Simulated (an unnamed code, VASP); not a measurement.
One calculation of MgS3, two programs

```
Mg S
1.0
     4.20037    0.00000    0.00000
     0.00000    4.20037    0.00000
     0.00000    0.00000    4.20037
Mg S
1 3
Direct
  0.00000 0.00000 0.00000
  0.00000 0.50000 0.50000
  0.50000 0.00000 0.50000
  0.50000 0.50000 0.00000
```

Alike in both runs: task single point; functional PBE; k mesh 4 × 4 × 4; occupations gaussian, width 0.1 eV; no spin polarisation.

|  | VASP | unnamed code |
| --- | --- | --- |
| version | VASP 6.6.1 | unnamed code |
| potentials or method | VASP PAW PBE potentials, release 64 (Mg, S) | scalar-relativistic, plane waves, PAW |
| plane-wave cutoff (eV) | 520 | 420 |
| valence electrons in the cell | 20 | 28 |

The unnamed code gave:

* gap on the k mesh at the Fermi level (eV): none
* pressure (GPa): -3.4

Question: Which values does VASP return?

Answer: gap on the k mesh at the Fermi level (eV): none; pressure (GPa): -3.6.

A gap of «none» marks a metal or a gap that the smearing closes. The two sets of potentials don't hold the same shells in valence.

Caveats: the k mesh is coarse (spacing up to 0.37 Å⁻¹), so the values aren't converged.

Time and hardware:

- unnamed code: 0.98 s of wall time on 1 thread of an Arm Neoverse V2, started by `dft run input.yaml --threads 1 --pin off --max-ram 2560MiB --backend cpu --events-out ev --progress --plain --runs-dir out`.

Each run was timed once on a host shared with other jobs, which can slow it. A run may also have computed things that aren't shown. The unnamed code was a development build.
